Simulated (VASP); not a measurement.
# TePt (P-6m2) in VASP: further runs, part 2 of 3

VASP 6.6.1. The steps go on from the part before.

### Step 3. Single point, PBE+U, collinear spin, ferromagnetic start

INCAR reads:

```
PREC     = Accurate       # precision mode
ENCUT    = 520            # plane-wave cutoff, eV
EDIFF    = 1E-6           # SCF threshold, eV
ISMEAR   = 0              # smearing method
SIGMA    = 0.05           # smearing width, eV
LREAL    = False          # projectors in reciprocal space
LASPH    = True           # aspherical terms in the spheres
NELM     = 80             # most SCF steps
ALGO     = Normal         # electronic algorithm
ISIF     = 2              # what is computed and relaxed
LWAVE    = False          # write WAVECAR
LCHARG   = False          # write CHGCAR
ISPIN    = 2              # spin polarisation
MAGMOM   = 0.5 0          # initial moments
LORBIT   = 11             # projections on sites
NUPDOWN  = 0              # fixed moment
LMAXMIX  = 4              # l up to which the mixer works
LDAU     = True           # DFT+U
LDAUTYPE = 2            
LDAUL    = 2 -1           # shell
LDAUU    = 4 0            # U, eV
LDAUJ    = 0 0          
LDAUPRINT= 1            
GGA      = PE             # functional
NBANDS   = 19             # bands
```

KPOINTS reads:

```
Automatic mesh
0
Gamma
  6 6 5
```

POSCAR reads:

```
TePt
1.0
    3.9548758500      0.0000000000      0.0000000000
   -1.9774379300      3.4250229600      0.0000000000
    0.0000000000      0.0000000000      3.8597628900
Pt Te
1 1
Direct
    0.0000000000      0.0000000000      0.0000000000
    0.6666666667      0.3333333333      0.5000000000
```

Potentials or basis: VASP PAW PBE potentials, release 64 (Pt, Te).

The run is started by

```
cat potpaw_PBE.64/Pt/POTCAR potpaw_PBE.64/Te/POTCAR > POTCAR
mpirun -np 1 vasp_std > vasp.out
```

OUTCAR:

```text
PREC = Accurate
   ENCUT = 520
   EDIFF = 1E-6
   ISMEAR = 0
   LREAL = False
   LASPH = True
   NELM = 80
   ISIF = 2
   ISPIN = 2
   LORBIT = 11
   NUPDOWN = 0
   GGA = PE

 ion  position               nearest neighbor table
   1  0.000  0.000  0.000-   2 2.99   2 2.99   2 2.99   2 2.99   2 2.99   2 2.99
   2  0.667  0.333  0.500-   1 2.99   1 2.99   1 2.99   1 2.99   1 2.99   1 2.99

  LATTYP: Found a hexagonal cell.
 ALAT       =     3.9548758500
 C/A-ratio  =     0.9759504562

  Lattice vectors:

 A1 = (   3.9548758500,   0.0000000000,   0.0000000000)
 A2 = (  -1.9774379300,   3.4250229600,   0.0000000000)
 A3 = (   0.0000000000,   0.0000000000,   3.8597628900)

Analysis of symmetry for initial positions (statically):
=====================================================================
 Subroutine PRICEL returns:
 Original cell was already a primitive cell.

 Routine SETGRP: Setting up the symmetry group for a
 hexagonal supercell.

 Subroutine GETGRP returns: Found 12 space group operations
 (whereof 12 operations were pure point group operations)
 out of a pool of 24 trial point group operations.

The static configuration has the point symmetry D_3h.

Analysis of symmetry for dynamics (positions and initial velocities):
=====================================================================
 Subroutine PRICEL returns:
 Original cell was already a primitive cell.

 Routine SETGRP: Setting up the symmetry group for a
 hexagonal supercell.

 Subroutine GETGRP returns: Found 12 space group operations
 (whereof 12 operations were pure point group operations)
 out of a pool of 24 trial point group operations.

The dynamic configuration has the point symmetry D_3h.

Analysis of structural, dynamic, and magnetic symmetry:
=====================================================================
 Subroutine PRICEL returns:
 Original cell was already a primitive cell.

 Routine SETGRP: Setting up the symmetry group for a
 hexagonal supercell.

 Subroutine GETGRP returns: Found 12 space group operations
 (whereof 12 operations were pure point group operations)
 out of a pool of 24 trial point group operations.

The overall configuration has the point symmetry D_3h.

 Subroutine INISYM returns: Found 12 space group operations
 (whereof 12 operations are pure point group operations),
 and found     1 'primitive' translations

----------------------------------------------------------------------------------------

                                     Primitive cell

  volume of cell :      52.2826

  direct lattice vectors                    reciprocal lattice vectors
     3.954875850  0.000000000  0.000000000     0.252852438  0.145984423  0.000000000
    -1.977437930  3.425022960  0.000000000     0.000000000  0.291968846  0.000000000
     0.000000000  0.000000000  3.859762890     0.000000000  0.000000000  0.259083272

[... 126 lines left out ...]
 onsite density matrix

spin component  1

  0.8868  0.0000  0.0000  0.0000  0.0000
  0.0000  0.7967 -0.0000 -0.0000 -0.0000
  0.0000 -0.0000  0.9222 -0.0000  0.0000
  0.0000 -0.0000 -0.0000  0.7967 -0.0000
  0.0000 -0.0000  0.0000 -0.0000  0.8868

spin component  2

  0.8869  0.0000  0.0000  0.0000  0.0000
  0.0000  0.7967 -0.0000 -0.0000 -0.0000
  0.0000 -0.0000  0.9222 -0.0000  0.0000
  0.0000 -0.0000 -0.0000  0.7967 -0.0000
  0.0000 -0.0000  0.0000 -0.0000  0.8869

 occupancies and eigenvectors

  o =  0.7967  v =  0.0000 -0.3787  0.0000 -0.9255  0.0000  0.0000  0.0000  0.0000  0.0000  0.0000      0.0000  0.0000  0.0000  0.0000  0.0000  0.0000  0.0000  0.0000  0.0000  0.0000
  o =  0.7967  v =  0.0000  0.9255 -0.0000 -0.3787  0.0000  0.0000  0.0000  0.0000  0.0000  0.0000      0.0000  0.0000  0.0000  0.0000  0.0000  0.0000  0.0000  0.0000  0.0000  0.0000
  o =  0.7967  v =  0.0000  0.0000  0.0000  0.0000  0.0000  0.0000 -0.3787  0.0000 -0.9255 -0.0000      0.0000  0.0000  0.0000  0.0000  0.0000  0.0000  0.0000  0.0000  0.0000  0.0000
  o =  0.7967  v =  0.0000  0.0000  0.0000  0.0000  0.0000  0.0000  0.9255 -0.0000 -0.3787 -0.0000      0.0000  0.0000  0.0000  0.0000  0.0000  0.0000  0.0000  0.0000  0.0000  0.0000
  o =  0.8868  v = -0.9983  0.0000  0.0000 -0.0000 -0.0587  0.0000  0.0000  0.0000  0.0000  0.0000      0.0000  0.0000  0.0000  0.0000  0.0000  0.0000  0.0000  0.0000  0.0000  0.0000
  o =  0.8868  v =  0.0587  0.0000  0.0000 -0.0000 -0.9983  0.0000  0.0000  0.0000  0.0000  0.0000      0.0000  0.0000  0.0000  0.0000  0.0000  0.0000  0.0000  0.0000  0.0000  0.0000
  o =  0.8869  v =  0.0000  0.0000  0.0000  0.0000  0.0000 -0.0797  0.0000  0.0000  0.0000 -0.9968      0.0000  0.0000  0.0000  0.0000  0.0000  0.0000  0.0000  0.0000  0.0000  0.0000
  o =  0.8869  v =  0.0000  0.0000  0.0000  0.0000  0.0000 -0.9968 -0.0000  0.0000 -0.0000  0.0797      0.0000  0.0000  0.0000  0.0000  0.0000  0.0000  0.0000  0.0000  0.0000  0.0000
  o =  0.9222  v = -0.0000 -0.0000 -1.0000  0.0000 -0.0000  0.0000  0.0000  0.0000  0.0000  0.0000      0.0000  0.0000  0.0000  0.0000  0.0000  0.0000  0.0000  0.0000  0.0000  0.0000
  o =  0.9222  v =  0.0000  0.0000  0.0000  0.0000  0.0000 -0.0000 -0.0000 -1.0000  0.0000 -0.0000      0.0000  0.0000  0.0000  0.0000  0.0000  0.0000  0.0000  0.0000  0.0000  0.0000

 number of electron      16.0000002 magnetization       0.0000104

 Free energy of the ion-electron system (eV)
  ---------------------------------------------------
  ext. energy  EPLUGINS =         0.00000000
  ---------------------------------------------------
  free energy    TOTEN  =        -6.05736674 eV

  energy without entropy =       -6.05365971  energy(sigma->0) =       -6.05551322

 E-fermi :   6.3771     XC(G=0): -10.2452

 val. band max:        6.3755996386   @ k =   0.1667   0.0000   0.4000
 cond. band min:       6.3861862335   @ k =   0.1667   0.1667   0.2000
 fundamental gap:      0.0105865948
 Fermi energy:         6.3771361931

 spin component 1

 k-point     1 :       0.0000    0.0000    0.0000
  band No.  band energies     occupation
      1      -6.0688      1.00000
      2       2.6897      1.00000
      3       2.8363      1.00000
      4       2.8363      1.00000
      5       4.0124      1.00000
      6       4.0124      1.00000
[... 438 lines left out ...]
      5       3.7395      1.00000
      6       4.1255      1.00000
[... 11 lines left out ...]
     18      22.1290      0.00000
     19      23.7786      0.00000
 Fermi energy:         6.3771252214

 spin component 2

 k-point     1 :       0.0000    0.0000    0.0000
  band No.  band energies     occupation
      1      -6.0688      1.00000
      2       2.6897      1.00000
      3       2.8362      1.00000
      4       2.8362      1.00000
      5       4.0124      1.00000
      6       4.0124      1.00000
[... 439 lines left out ...]
      6       4.1255      1.00000
[... 11 lines left out ...]
     18      22.1290      0.00000
     19      23.7785      0.00000

------------------------ aborting loop because EDIFF is reached ----------------------------------------

  FORCE on cell =-STRESS in cart. coord.  units (eV):
  Direction    XX          YY          ZZ          XY          YZ          ZX
  --------------------------------------------------------------------------------------
  -------------------------------------------------------------------------------------
  Total       -3.4712515     -3.4712515     -5.2574726      0.0000000     -0.0000000      0.0000000
  in kB     -106.3750305   -106.3750308   -161.1130184      0.0000002     -0.0000000      0.0000000
  external PRESSURE =    -124.6210266 kB  Pullay stress =       0.0000000 kB

 VOLUME and BASIS-vectors are now :
 -----------------------------------------------------------------------------
  energy-cutoff  :      520.00
  volume of cell :       52.28
      direct lattice vectors                 reciprocal lattice vectors
     3.954875850  0.000000000  0.000000000     0.252852438  0.145984423  0.000000000
    -1.977437930  3.425022960  0.000000000     0.000000000  0.291968846  0.000000000
     0.000000000  0.000000000  3.859762890     0.000000000  0.000000000  0.259083272

 POSITION                                       TOTAL-FORCE (eV/Angst)
 -----------------------------------------------------------------------------------
      0.00000      0.00000      0.00000        -0.000000     -0.000000      0.000000
      1.97744      1.14167      1.92988         0.000000      0.000000      0.000000
 -----------------------------------------------------------------------------------
    total drift:                               -0.000000      0.000000      0.000000

  FREE ENERGIE OF THE ION-ELECTRON SYSTEM (eV)
  ---------------------------------------------------
  free  energy   TOTEN  =        -6.0573667357 eV

  energy  without entropy=       -6.0536597097  energy(sigma->0) =       -6.05551322

 total charge

# of ion       s       p       d       tot
------------------------------------------
    1        0.480   0.236   8.524   9.240
    2        1.429   1.684   0.051   3.164
--------------------------------------------------
tot          1.909   1.920   8.575  12.404

 magnetization (x)

# of ion       s       p       d       tot
------------------------------------------
    1       -0.000   0.000  -0.000  -0.000
    2        0.000   0.000  -0.000   0.000
--------------------------------------------------
tot         -0.000   0.000  -0.000  -0.000
```

It took 35 s on 1 thread of Intel Xeon Platinum 8488C (Sapphire Rapids), shared host; peak memory 0.2 GiB.

What came out:

| Item | Value |
| --- | --- |
| Free energy | -6.0574 eV |
| Pressure | -12.5 GPa |
| Net moment | 0.00 μB per cell |
| Valence electrons inside the program's atomic spheres | Pt 9.24; Te 3.16 |

Eigenvalues of the final occupation matrices:
| site | spin | trace | eigenvalues |
| --- | --- | --- | --- |
| site 1 d | 1 | 4.29 | 0.80 0.80 0.89 0.89 0.92 |
| site 1 d | 2 | 4.29 | 0.80 0.80 0.89 0.89 0.92 |

Caveat: the total moment is fixed, so each spin has its own Fermi level; the U is typed as a test and isn't derived for this compound. The run has no spin-orbit coupling, so splittings on Pt, Te are missing.

(Part 2 of 3 ends here.)
